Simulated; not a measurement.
**Is this Si₃Ge₂C₅ stable against decomposition?**

Theory: DFT PBE, scalar-relativistic, plane waves, PAW. All cells share a 420 eV cutoff and Γ-centred k meshes spaced at most about 0.3 Å⁻¹ (2π included). No spin polarisation.

The zero of energy is the elements' standard structures at the same level; no fitted shifts are applied.

All energies are static (0 K, no zero-point motion). The reference form of C is held partly by dispersion forces, which this level lacks.

The competitors are the elements and 5 reference phases of this chemical system (from databases or known types: Si7C, Si7Ge, SiC, SiGe, SiGe2), relaxed at the same level; other known phases may be missing.

The candidate was reached from: Si/Ge ordered on a cell of SiC.

```
Si Ge C
1.0
     3.15880    0.00000    0.00000
    -1.57940    2.73560    0.00000
     0.00000    0.00000   12.93227
Si Ge C
3 2 5
Direct
  0.00000 0.00000 0.80081
  0.33333 0.66667 0.99563
  0.33333 0.66667 0.60528
  0.00000 0.00000 0.40274
  0.66667 0.33333 0.19551
  0.00000 0.00000 0.94835
  0.66667 0.33333 0.34929
  0.33333 0.66667 0.14144
  0.00000 0.00000 0.55810
  0.33333 0.66667 0.75284
```

The lowest competing mixture at this composition:

```csv
phase,space group,source,share of atoms,ΔE_f (eV/atom)
Ge,-,element,0.2000,-0.0032
C,-,element,0.2000,-0.0002
SiC,P6_3mc (No. 186),Materials Project,0.6000,-0.204
```

The lowest database cells of Ge (-0.0032) and C (-0.0002) lie slightly below the reference, hence the non-zero entries.

Problem. What are the hull's energy here, the candidate's formation energy and its margin?

Solution. The hull lies at -0.123 eV/atom, the weighted sum of the last column. The candidate has 0.076 eV/atom, which is 199 meV/atom above it. The candidate matches no cell in the subsets of the Crystallography Open Database and the Materials Project at hand. It is metastable at best. Whether it is a true minimum wasn't tested by phonons.
